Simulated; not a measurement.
## Competing defect configurations in cubic perovskite SrSnO3, charge 0

Calculated with an electronic-structure code (density functional theory, PAW, plane waves); no spin–orbit coupling unless a column names it. Supercell Sr8Ge2Sn6O24, charge 0, a = 8.117 Å, b = 8.117 Å, c = 8.117 Å, α = 90.00°, β = 90.00°, γ = 90.00°, the single k point (¼, ¼, ¼) without its symmetry partners. All starts hold the same atoms, so total energies compare directly. Each was relaxed with PBEsol in a fixed cell; other functionals are single points on PBEsol atoms.

Starts (places in fractions of the cell):
- start 1: Ge started on a Sn site and Ge started on a Sn site, 5.74 Å apart on the ideal sites at (0.250, 0.250, 0.250; 0.250, 0.750, 0.750)
- start 2: Ge started on a Sn site and Ge started on a Sn site, 7.03 Å apart on the ideal sites at (0.250, 0.250, 0.250; 0.750, 0.750, 0.750)
- start 3: Ge started on a Sn site and Ge started on a Sn site, 4.06 Å apart on the ideal sites at (0.250, 0.250, 0.250; 0.250, 0.250, 0.750)

Which start is likely to end lowest, and by about how much?

PBEsol: start 1, by 0.01 eV over the next; r²SCAN: start 3, by 0.01 eV over the next; HSE06: start 3, by 0.02 eV over the next.

| start | PBEsol energy above the lowest (eV) | r²SCAN energy above the lowest (eV) | HSE06 energy above the lowest (eV) | moment (μB; PBEsol, HSE06) | nearest atoms at the end (Å) |
| --- | --- | --- | --- | --- | --- |
| start 1 | 0.00 | 0.01 | 0.02 | 0 (no spin) | O 1.96, O 1.96, O 1.97, O 1.97 |
| start 2 | 0.18 | 0.22 | 0.22 | 0 (no spin) | O 1.97, O 1.97, O 1.98, O 1.98 |
| start 3 | 0.01 | 0.00 | 0.00 | 0 (no spin) | O 1.94, O 1.94, O 1.94, O 1.95 |

The functionals order the lowest ends differently, within small differences. The two lowest structures lie within 0.02 eV by HSE06, inside the errors of such a cell. In start 3 the two lie half a cell apart, so each meets a partner on both sides.

Nearest atoms count from the first placed atom, else from the first vacant site. Each end is a point of small forces, not tested as a minimum, and a lower structure may exist that no start reached. The ideal cubic host may itself distort, and open points of one kind can be equal by symmetry.

Wall time of the runs with 40 atoms in the input: r2SCAN single point (3 runs), 18 s each; PBEsol relaxation (3 runs), 29 to 43 s each; HSE06 single point (3 runs), 88 to 90 s each. They ran on 7 threads of Arm Neoverse V2. Launch command: `dft run in.yaml --threads 7 --pin off --max-ram 13300MiB --runs-dir r --events-out ev --progress --plain`. Each time covers all that its run computed. The machines were shared with other jobs. The program was a development build.
